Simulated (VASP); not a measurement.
# ZnS: optical spectrum of independent particles, by functional

ZnS, P6_3mc (no. 186), 4 atoms in the cell.

| Functional | ε at zero frequency, electronic | Refractive index at 1064 nm | Direct gap on the mesh (eV) | Time (s) |
|---|---|---|---|---|
| PBE | 6.38 | 2.58 | 2.25 | 17 |
| LDA | 6.81 | 2.69 | 2.01 | 14 |
| PBEsol | 6.64 | 2.65 | 2.11 | 14 |
| r2SCAN | 5.65 | 2.41 | 2.82 | 75 |
| TB-mBJ | 4.60 | 2.17 | 3.84 | 68 |
| SCAN | 5.69 | 2.42 | 2.76 | 92 |

Limits: The 6×6×4 mesh is coarse for a spectrum: peaks stand apart that a denser mesh merges; the pull between electron and hole is left out; rows 1, 2, 3, 4, 6: the onset follows the functional's gap, which semilocal functionals usually make too small; ε and the spectrum are means over the tensor's diagonal, which can differ by direction here.

## Input of the first row

INCAR:
```
PREC     = Accurate       # precision mode
ENCUT    = 320            # plane-wave cutoff, eV
ISMEAR   = 0              # smearing method
SIGMA    = 0.02           # smearing width, eV
EDIFF    = 1E-7           # SCF threshold, eV
LASPH    = T              # aspherical terms in the spheres
KPAR     = 4            
LWAVE    = T              # write WAVECAR
LCHARG   = F              # write CHGCAR
LOPTICS  = T              # frequency-dependent dielectric function
ALGO     = Normal         # electronic algorithm
NBANDS   = 42             # bands
NEDOS    = 2000           # points of the DOS
CSHIFT   = 0.1          
GGA      = PE             # functional
```

KPOINTS:
```
k-points
0
Gamma
  6 6 4
```

POSCAR:
```
ZnS
1.0
    3.8110000000      0.0000000000      0.0000000000
   -1.9055000000      3.3004228138      0.0000000000
    0.0000000000      0.0000000000      6.2340000000
Zn S
2 2
Direct
    0.6666666667      0.3333333333      0.5000000000
    0.3333333333      0.6666666667      0.0000000000
    0.6666666667      0.3333333333      0.8850000000
    0.3333333333      0.6666666667      0.3850000000
```

Commands:
```
cat potpaw_PBE.64/Zn/POTCAR potpaw_PBE.64/S/POTCAR > POTCAR
mpirun -np 4 vasp_std > vasp.out
```

Changes of the last row against the first:
```
- GGA = PE
+ METAGGA = SCAN
+ LMIXTAU = True
```

VASP 6.6.1 took 17 s on 4 cores (AMD EPYC 7R43 (Zen 3)), a shared host.
